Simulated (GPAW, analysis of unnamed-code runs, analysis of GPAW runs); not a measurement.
## N-H pair in ZnO: local vibrational mode against experiment (GPAW)

Subject: N-H pair in ZnO. Wanted: its local vibrational mode, in one set-up (RPBE, plane waves 500 eV, 72-site cell, RPBE lattice, k: the zone centre alone). The model is a cell of 72 host atoms with N put on another atom's site and H put in between. The frequencies come from force constants among the defect atom and its neighbours, with the masses of the isotopes named.

Measured beforehand: N-H stretch, 1H: 3150.6 cm⁻¹, by FTIR absorption (quoted in “Hydrogen-related defects in hydrothermally grown ZnO studied by Fourier Transform Infrared Spectroscopy”, 2010, Halvard Haug, quoting earlier work (2007)). N-D stretch, 2H: 2339.7 cm⁻¹, by FTIR absorption (quoted in “Hydrogen-related defects in hydrothermally grown ZnO studied by Fourier Transform Infrared Spectroscopy”, 2010, Halvard Haug, quoting earlier work (2007)).

Method: GPAW plane-wave PAW DFT, RPBE; relaxation of all atoms of a defect supercell, in GPAW 26.7.0.

### 1. The starting structure

The cell holds 73 atoms: 36 Zn, 35 O, 1 N and 1 H. Its edges and angles: a = 9.933 Å, b = 9.933 Å, c = 10.673 Å, α = 90.0°, β = 90.0°, γ = 120.0°. It derives from ZnO (space group P6_3mc). Nearest the centre at fractional (0.502, 0.584, 0.424): N36 at 0.52 Å, H73 at 0.52 Å, Zn46 at 1.89 Å, Zn38 at 1.90 Å, Zn33 at 1.92 Å, Zn14 at 2.53 Å, O60 at 2.89 Å, O68 at 2.90 Å.

The host's primitive cell comes from a first run (GPAW plane-wave PAW DFT, RPBE; relaxation of cell and atoms of a defect-free cell): vectors of 3.311, 3.311 and 5.336 Å. That is 12.67 Å³ an atom, 6.4 % over the diffraction cell's volume. The supercell is built on it.

### 2. Relaxation, charge 0

Every later number rests on the structure around the defect, so the atoms are relaxed at the host's lattice first.

run.py

```python
import numpy as np
from ase.io import read, write
from ase.parallel import parprint, world
from gpaw import GPAW, PW
from ase.optimize import BFGS

atoms = read('POSCAR')
calc = GPAW(mode=PW(500),
            xc='RPBE',
            kpts={'size': (1, 1, 1), 'gamma': True},
            occupations={'name': 'fermi-dirac', 'width': 0.01},
            nbands=332,
            convergence={'density': 1e-05, 'forces': 0.001},
            maxiter=150,
            symmetry='off',
            txt='gpaw.txt')
atoms.calc = calc
opt = BFGS(atoms, trajectory='relax.traj', logfile='-')
done = opt.run(fmax=0.01, steps=80)
parprint('Converged:', done)
energy = atoms.get_potential_energy()
forces = atoms.get_forces()
parprint(f'Energy: {energy:.6f} eV, largest force {np.linalg.norm(forces, axis=1).max():.4f} eV/A')
calc.write('gs.gpw')
write('final.xyz', atoms)
for s in range(calc.get_number_of_spins()):
    parprint('Levels (eV), spin', s, calc.get_eigenvalues(kpt=0, spin=s)[-16:].round(3))
```

POSCAR

```
Zn O  Zn O  Zn O  Zn O  Zn O  Zn O  Zn O  Zn O  Zn O  N  Zn O  Zn O  Zn O  Zn O  Zn O  Zn O  Zn O  Zn O  Zn O  H 
 1.0000000000000000
     9.9332961285126409    0.0000000000000000    0.0000000000000000
    -4.9666480642563204    8.6022465833852113   -0.0000000217220167
    -0.0000000000000000   -0.0000000267330371   10.6729804958631771
 Zn  O   Zn  O   Zn  O   Zn  O   Zn  O   Zn  O   Zn  O   Zn  O   Zn  O   N   Zn  O   Zn  O   Zn  O   Zn  O   Zn  O   Zn  O   Zn  O   Zn  O   Zn  O   H  
   2   2   2   2   2   2   2   2   2   2   2   2   2   2   2   2   2   1   1   2   2   2   2   2   2   2   2   2   2   2   2   2   2   2   2   2   2   1
Direct
  0.1105740457643162  0.2238969939525659  0.2495603646461757
  0.2236892318270814  0.1123756364654218  0.0011780525331835
  0.2212531658556863  0.1117067858755088  0.1909082288044773
  0.1107556764760794  0.2238013194388797  0.4403898229168540
  0.1127860042363909  0.2223282689677598  0.7487065245422704
  0.2202125822427607  0.1106670594599848  0.5006003582984123
  0.2235146120162327  0.1134385373223937  0.6895986861282517
  0.1094624352147064  0.2208958811898993  0.9382887561324784
  0.1093960453277434  0.5541309464547175  0.2486682877628816
  0.2212106918234849  0.4440838744799154 -0.0018685288630298
  0.2228201460458236  0.4430095222460717  0.1887190563652575
  0.1130530299320728  0.5556648554124477  0.4401766260861522
  0.1101790539515591  0.5569276537397966  0.7496414441783263
  0.2236700950247920  0.4436990482227036  0.4992805661556763
  0.2228551546668000  0.4466856221149416  0.6897914451739868
  0.1112384247724159  0.5576076578859032  0.9393007711421869
  0.1095714142249416  0.8891971538841875  0.2488307605936967
  0.2216862325835352  0.7765028014093771 -0.0017528818969383
  0.2230566010728888  0.7800672504051084  0.1893095823405290
  0.1127974818714783  0.8910619334854194  0.4392028053890180
  0.1096421400953082  0.8896343653387668  0.7493476590294057
  0.2221111340115287  0.7758849233546782  0.4990444065710553
  0.2209960739327570  0.7760546321289914  0.6907340436493439
  0.1112492829653757  0.8909388876544839  0.9398080525350021
  0.4453496163955905  0.2241677436221539  0.2508443505192138
  0.5548588213391989  0.1121407979030507  0.0010566846035687
  0.5571962309604859  0.1128514704265385  0.1905551512887392
  0.4454908443359663  0.2212431416151781  0.4404561098742621
  0.4452124710212518  0.2218659881551897  0.7514421893428509
  0.5536879085428990  0.1111618120624300  0.5004507716537770
  0.5562482974545637  0.1133082192038164  0.6890229665000377
  0.4433465909185559  0.2215593141224112  0.9378800385494503
  0.4460171627186634  0.5549202032344364  0.2494272561714341
  0.5576501002790996  0.4450844715237963  0.0005305437203518
  0.5538992995119791  0.4443701047304684  0.1884188701973966
  0.4454869703238549  0.5578617173254820  0.4393901384818296
  0.4467181907330273  0.5563444211011387  0.7500446785685676
  0.5562575590140904  0.4456651427030853  0.5014039614200306
  0.5541120453544697  0.4447564142048015  0.6906423696203807
  0.4454822806373065  0.5552169751388061  0.9410067192262338
  0.4434288822124678  0.8894955841980674  0.2511442201397944
  0.5534443180208480  0.7760349097604538 -0.0006534205807529
  0.5574627494438776  0.7778968892933654  0.1902700669392303
  0.4466871668636607  0.8900894072384568  0.4390565691899133
  0.4449239480668030  0.8911020842210485  0.7498751793084173
  0.5535211038816213  0.7759238672338958  0.4993356828500125
  0.5548905978459462  0.7757028332841631  0.6902863033285020
  0.4434519529391605  0.8866816781161242  0.9401315763663733
  0.7790350897531013  0.2216214415279736  0.2487317276835703
  0.8867009834296545  0.1106918759088961 -0.0002866547482137
  0.8887760024356935  0.1108208533068005  0.1913888501870720
  0.7788344180332173  0.2232019086335798  0.4411427018382797
  0.7770000926868699  0.2232342194122783  0.7510079244109708
  0.8866064256403101  0.1096020503333781  0.4999556402663914
  0.8895185058626832  0.1120031434498033  0.6878058166992342
  0.7767214526710180  0.2234673264048414  0.9393099853349355
  0.7786322107849838  0.5567213606592997  0.2514178468883175
  0.8897148073368962  0.4431639438126102 -0.0009559978461723
  0.8882311659189827  0.4445243237271777  0.1912876257591406
  0.7765177920524122  0.5539559033529039  0.4382330552129619
  0.7760275011300014  0.5546275632296352  0.7510438393820668
  0.8870075195357798  0.4435333787979347  0.4987106463769226
  0.8868692767918196  0.4427407149366777  0.6901829021465357
  0.7787893941836174  0.5542658961102134  0.9392681383616005
  0.7797312545229976  0.8887747067197284  0.2497871617723885
  0.8904280321502138  0.7773554149869695 -0.0010489636952337
  0.8904766927839532  0.7773518082302523  0.1902921985021604
  0.7792381024612141  0.8882328307763618  0.4388458760332182
  0.7794567434267662  0.8883587949826678  0.7495862665178094
  0.8877706161885778  0.7767369752938073  0.4982312415702717
  0.8865737163258871  0.7764956083656984  0.6895676241476222
  0.7793963003489720  0.8908433187691481  0.9403379190096407
  0.5602731740823349  0.6121968336321375  0.4094939624233508
```

Launch:

```console
$ OMP_NUM_THREADS=1 mpirun -n 4 gpaw python run.py > stdout
```

Output:

```text
__  _  _
 | _ |_)|_||  |
 |__||  | ||/\| - 26.7.0

Input parameters:
  mode=PW(ecut=500.0),
  convergence={'density': 1e-05, 'forces': 0.001},
  kpts=MonkhorstPack(size=(1, 1, 1), gamma=True),
  maxiter=150,
  nbands=332,
  occupations=Occupations(name='fermi-dirac', width=0.01),
  symmetry=Symmetry(point_group=False, time_reversal=False),
  xc=XC(name='RPBE')

Diagonalizing LCAO Hamiltonian
Converting LCAO to pw mode

            O       O       O

            ZnO     ZnO     ZnO
                                O
              ZnO     ZnO     Zn
                 O       O       O
            O  ZZn  O  ZZn  O  ZZn
                   O       O       O
              O  Zn   N HZn   O  Zn
            Zn      Zn      Zn
               OO  Zn  OO  Zn ZnO  Zn
              Zn      Zn
                Zn      Zn      Zn
               Zn      Zn      Zn
                 ZnO     ZnO     ZnO

                   Zn      Zn      Zn

Atoms  # Å, Bohr magnetons
|    | symbol |         x |        y |         z |    initial magnetic moments |
|----|--------|-----------|----------|-----------|-----------------------------|
|  0 |     Zn | -0.013653 | 1.926017 |  2.663553 | ( 0.0000,  0.0000,  0.0000) |
|  1 |     Zn |  1.663841 | 0.966683 |  0.012573 | ( 0.0000,  0.0000,  0.0000) |
|  2 |      O |  1.642965 | 0.960929 |  2.037560 | ( 0.0000,  0.0000,  0.0000) |
|  3 |      O | -0.011373 | 1.925194 |  4.700272 | ( 0.0000,  0.0000,  0.0000) |
|  4 |     Zn |  0.016111 | 1.912523 |  7.990930 | ( 0.0000,  0.0000,  0.0000) |
|  5 |     Zn |  1.637792 | 0.951985 |  5.342898 | ( 0.0000,  0.0000,  0.0000) |
|  6 |      O |  1.656828 | 0.975826 |  7.360073 | ( 0.0000,  0.0000,  0.0000) |
|  7 |      O | -0.009789 | 1.900201 | 10.014338 | ( 0.0000,  0.0000,  0.0000) |
|  8 |     Zn | -1.665510 | 4.766771 |  2.654032 | ( 0.0000,  0.0000,  0.0000) |
|  9 |     Zn | -0.008257 | 3.820119 | -0.019943 | ( 0.0000,  0.0000,  0.0000) |
| 10 |      O |  0.013066 | 3.810877 |  2.014195 | ( 0.0000,  0.0000,  0.0000) |
| 11 |      O | -1.636803 | 4.779966 |  4.697997 | ( 0.0000,  0.0000,  0.0000) |
| 12 |     Zn | -1.671622 | 4.790829 |  8.000909 | ( 0.0000,  0.0000,  0.0000) |
| 13 |     Zn |  0.018084 | 3.816809 |  5.328812 | ( 0.0000,  0.0000,  0.0000) |
| 14 |      O | -0.004844 | 3.842500 |  7.362131 | ( 0.0000,  0.0000,  0.0000) |
| 15 |      O | -1.664477 | 4.796679 | 10.025139 | ( 0.0000,  0.0000,  0.0000) |
| 16 |     Zn | -3.327924 | 7.649093 |  2.655766 | ( 0.0000,  0.0000,  0.0000) |
| 17 |     Zn | -1.654541 | 6.679669 | -0.018708 | ( 0.0000,  0.0000,  0.0000) |
| 18 |      O | -1.658632 | 6.710331 |  2.020497 | ( 0.0000,  0.0000,  0.0000) |
| 19 |      O | -3.305140 | 7.665134 |  4.687603 | ( 0.0000,  0.0000,  0.0000) |
[...]
| 35 |      N |  1.654451 | 4.798864 |  4.689602 | ( 0.0000,  0.0000,  0.0000) |
[...]
| 72 |      H |  2.524793 | 5.266268 |  4.370521 | ( 0.0000,  0.0000,  0.0000) |

Unit cell  # Å
| periodic |         x |         y |         z |   lengths |     angles |
|----------|-----------|-----------|-----------|-----------|------------|
|      yes |  9.933296 |  0.000000 |  0.000000 |  9.933296 |  90.000000 |
|      yes | -4.966648 |  8.602247 | -0.000000 |  9.933088 |  90.000000 |
|      yes | -0.000000 | -0.000000 | 10.672980 | 10.672980 | 120.000693 |

Number of symmetries: 1
Symmetry operations  # r_c * U_cc + t_c -> r_c
|   | kind |            matrix            |
|---|------|------------------------------|
| 0 |  E   |  1, 0, 0,  0, 1, 0,  0, 0, 1 |

BZ-sampling:
  Number of BZ points: 1
  Number of IBZ points: 1

  Monkhorst-Pack size: [1, 1, 1]
  Monkhorst-Pack shift: [0, 0, 0]

K-points  # in reciprocal-cell coordinates
|   |                                coordinates |     weight |
|---|--------------------------------------------|------------|
| 0 | (  0.00000000,   0.00000000,   0.00000000) | 1.00000000 |

Plane wave coefficients: 11558
Cutoff: 500.0 eV

Spin-components: 1 (collinear spins)
Bands:           332
Projectors:      399
Spin-degeneracy: 2
Datatype:        float64

Density:
  Valence electrons: 648.0
  Components: 1
  Grid points: [54 54 56]
  Charge: 0.0  # |e|

Potential:
  Grid points: [54 54 56]

species:
  Zn:
    name:    Zinc
    Z:       30.0
    valence: 12
    core:    18
    charge:  0.0  # [|e|]
    compensation charges:
      type: gauss
      rc: 0.37  # [Å]
      lmax: 2
    cutoffs:
      filter: 2.14  # [Å]
      core: 2.28  # [Å]
    projectors
    | kind |    occ | energy [eV] | rcut [Å] |
    |------|--------|-------------|----------|
    |   4s |  2.000 |      -5.882 |    1.286 |
    |   4p |  0.000 |      -1.115 |    1.270 |
    |   3d | 10.000 |     -10.078 |    1.180 |
    |    s |        |      21.329 |    1.286 |
    |    p |        |      26.096 |    1.270 |
    |    d |        |      17.133 |    1.180 |

    Using partial waves for Zn as LCAO basis

  O:
    name:    Oxygen
    Z:       8.0
    valence: 6
    core:    2
    charge:  0.0  # [|e|]
    compensation charges:
      type: gauss
      rc: 0.21  # [Å]
      lmax: 2
    cutoffs:
      filter: 1.17  # [Å]
      core: 0.83  # [Å]
    projectors
    | kind |    occ | energy [eV] | rcut [Å] |
[...]
maximum number of iterations: 150

SCF iterations
|iter     | |      energy | eigst |  dens |force |
|---------|-|-------------|-------|-------|------|
|iter:   1| | -290.749440c| -4.54 |       |      |
[...]
|iter:   3| | -290.749469c| -5.41 | -4.59 |      |
|iter:   4| | -290.749447c| -5.76 | -4.48 |      |
[...]
|iter:   7| | -290.749450c| -6.75 | -5.27c|      |
|iter:   8| | -290.749450c| -7.67c| -5.37c|-2.34 |
|iter:   9| | -290.749450c| -7.97c| -5.68c|-3.22c|

Converged in 9 steps
SCF loop duration: 41.555 s (4.617 s/step)
Energy contributions relative to reference atoms: (reference = -1832216.574743)

Energy contributions:
  Kinetic:         584.825851
  Coulomb:        -485.859773
  Zero:              1.378074
  External:          0.000000
  Xc:             -391.093602
  Entropy:          -0.000000
  Spinorbit:         0.000000
  ----------------------------
  Free energy:    -290.749450
  Extrapolated:   -290.749450

dipole moment: (-0.327426, 0.212584, -33.212213)  # |e|*Ang

Fermi level: 4.026
Eigenvalues  # (at kpt = [0.000, 0.000, 0.000])
| band index |      eig [eV] | occ [0-2] |
|------------|---------------|-----------|
[...]
|        ... |               |           |
[...]
Gap: 0.678 eV
Transition (v -> c):
  (s=0, k=0, n=323, [0.00, 0.00, 0.00]) -> (s=0, k=0, n=324, [0.00, 0.00, 0.00])
No difference between direct/indirect transitions

Forces  # eV/Ang
|        x |        y |        z |
|----------|----------|----------|
[...]
O       O       O

            ZnO     ZnO     ZnO
                       OO       O
              ZnO     Zn      Zn
                 O       O       O
            O  ZZn  O  ZZn  O  ZZn
                   O       O       O
              O  Zn   N  Zn   O  Zn
            Zn      Zn      Zn
               OO  Zn  OO  Zn  OO  Zn
              Zn      Zn      Zn
               ZZn     ZZn     ZZn

                 ZnO     ZnO     ZnO

                   Zn      Zn      Zn

Atoms  # Å, Bohr magnetons
|    | symbol |         x |        y |         z |    initial magnetic moments |
|----|--------|-----------|----------|-----------|-----------------------------|
[...]
| 35 |      N |  1.816717 | 4.873151 |  4.613626 | ( 0.0000,  0.0000,  0.0000) |
[...]
| 61 |     Zn |  6.652209 | 3.836508 |  5.336238 | ( 0.0000,  0.0000,  0.0000) |
[...]
| 63 |      O |  4.973966 | 4.781125 | 10.036781 | ( 0.0000,  0.0000,  0.0000) |
| 64 |     Zn |  3.271012 | 7.635635 |  2.688388 | ( 0.0000,  0.0000,  0.0000) |
| 65 |     Zn |  4.952634 | 6.683671 |  0.029321 | ( 0.0000,  0.0000,  0.0000) |
| 66 |      O |  4.934927 | 6.673860 |  2.051688 | ( 0.0000,  0.0000,  0.0000) |
| 67 |      O |  3.278419 | 7.659349 |  4.718767 | ( 0.0000,  0.0000,  0.0000) |
| 68 |     Zn |  3.324186 | 7.671133 |  8.018828 | ( 0.0000,  0.0000,  0.0000) |
| 69 |     Zn |  4.930455 | 6.670538 |  5.347852 | ( 0.0000,  0.0000,  0.0000) |
| 70 |      O |  4.958225 | 6.686813 |  7.368670 | ( 0.0000,  0.0000,  0.0000) |
| 71 |      O |  3.315686 | 7.653803 | 10.036344 | ( 0.0000,  0.0000,  0.0000) |
| 72 |      H |  2.675472 | 5.362168 |  4.309208 | ( 0.0000,  0.0000,  0.0000) |

Unit cell  # Å
| periodic |         x |         y |         z |   lengths |     angles |
|----------|-----------|-----------|-----------|-----------|------------|
|      yes |  9.933296 |  0.000000 |  0.000000 |  9.933296 |  90.000000 |
|      yes | -4.966648 |  8.602247 | -0.000000 |  9.933088 |  90.000000 |
|      yes | -0.000000 | -0.000000 | 10.672980 | 10.672980 | 120.000693 |

Initialization done in: 1.674 s

convergence criteria:
- Maximum integral of absolute [dens]ity change: 1e-05 electrons / valence electron
- Maximum change in the atomic [forces] across last 2 cycles: 0.001 eV/Ang OR
Maximum error relative to the maximum force is below inf
- Maximum [total energy] change in last 3 cyles: 0.0005 eV / valence electron
- Maximum integral of absolute [eigenst]ate change: 4e-08 eV^2 / valence electron
maximum number of iterations: 150

SCF iterations
|iter     | |      energy | eigst |  dens |force |
|---------|-|-------------|-------|-------|------|
|iter:   1| | -290.749491c| -4.50 |       |      |
|iter:   2| | -290.749503c| -5.83 | -4.52 |      |
|iter:   3| | -290.749516c| -5.41 | -4.54 |      |
|iter:   4| | -290.749497c| -5.83 | -4.48 |      |
|iter:   5| | -290.749500c| -6.29 | -5.06c|      |
|iter:   6| | -290.749500c| -6.93 | -5.09c|      |
|iter:   7| | -290.749500c| -6.57 | -5.25c|      |
|iter:   8| | -290.749499c| -7.35 | -5.18c|      |
|iter:   9| | -290.749499c| -7.69c| -5.58c|-2.23 |
|iter:  10| | -290.749499c| -8.18c| -6.23c|-3.49c|

Converged in 10 steps
SCF loop duration: 46.022 s (4.602 s/step)
Energy contributions relative to reference atoms: (reference = -1832216.574743)

Energy contributions:
  Kinetic:         584.823019
  Coulomb:        -485.857603
  Zero:              1.377948
  External:          0.000000
  Xc:             -391.092863
  Entropy:          -0.000000
  Spinorbit:         0.000000
  ----------------------------
  Free energy:    -290.749499
  Extrapolated:   -290.749499

dipole moment: (-0.330880, 0.209415, -33.137479)  # |e|*Ang

Fermi level: 4.026
Eigenvalues  # (at kpt = [0.000, 0.000, 0.000])
| band index |      eig [eV] | occ [0-2] |
|------------|---------------|-----------|
[...]
|        ... |               |           |
[...]
|        327 |         7.582 |     0.000 |
|        328 |         7.611 |     0.000 |
|        329 |         7.648 |     0.000 |
|        330 |         7.658 |     0.000 |
|        331 |         7.708 |     0.000 |

Gap: 0.678 eV
Transition (v -> c):
  (s=0, k=0, n=323, [0.00, 0.00, 0.00]) -> (s=0, k=0, n=324, [0.00, 0.00, 0.00])
No difference between direct/indirect transitions

Forces  # eV/Ang
|        x |        y |        z |
|----------|----------|----------|
[...]
| -0.00070 |  0.00255 |  0.00106 |  # Zn  68
|  0.00129 |  0.00124 | -0.00202 |  # Zn  69
|  0.00246 | -0.00051 | -0.00157 |  # O   70
| -0.00126 | -0.00435 |  0.00344 |  # O   71
| -0.00114 |  0.00167 |  0.00006 |  # H   72

# Writing to gs.gpw (mode='')
```

The job ended after 74 min (4 MPI ranks of Arm Neoverse V1, shared host; peak memory 1.9 GiB; 4.9 h of CPU time).

Step by step (22 of 33):

```
step  energy less that of the first step (eV)
   0                                   0.0000
   2                                  -0.3637
   3                                  -0.3838
   5                                  -0.4567
   6                                  -0.4726
   8                                  -0.4963
   9                                  -0.5021
  11                                  -0.5103
  12                                  -0.5139
  14                                  -0.5172
  15                                  -0.5184
  17                                  -0.5202
  18                                  -0.5207
  20                                  -0.5216
  21                                  -0.5220
  23                                  -0.5226
  24                                  -0.5228
  26                                  -0.5231
  27                                  -0.5233
  29                                  -0.5234
  30                                  -0.5235
  32                                  -0.5236
```

The atoms that moved most (Å, the mean shift of all atoms taken out):

```
atom      dx      dy      dz  length
 N36   0.162   0.074  -0.083   0.197
 H73   0.151   0.096  -0.068   0.191
Zn46  -0.088   0.075   0.092   0.147
Zn38  -0.001  -0.127   0.072   0.146
Zn33  -0.101  -0.040  -0.092   0.143
Zn14   0.089   0.067  -0.034   0.116
 O11  -0.082  -0.026  -0.048   0.098
 O47  -0.016   0.052   0.056   0.078
```

The atoms nearest to the centre after the run:

```
atom  distance (Å)
 N36         0.324
 H73         0.710
Zn46         2.016
Zn38         2.017
Zn33         2.034
Zn14         2.415
 O60         2.894
 O68         2.896
```

Neighbours of the added atoms: H73: N36 1.03, Zn38 2.10, Zn46 2.10 Å.

(Part 1 of 2 ends here.)

[Logs are printed without paths, hosts, clocks, repeated set-up lines and the standing remarks that a program may print on its own settings, such as how far it seeks lower states.]

[Hosts, paths, dates, database ids (printed as entryN), source tags and the programs' standing remarks are cut or masked in the printed files.]

[For some hosts the program warned that the k-mesh of the response run may be too coarse for force constants and the static dielectric constant; such warnings are not shown here.]
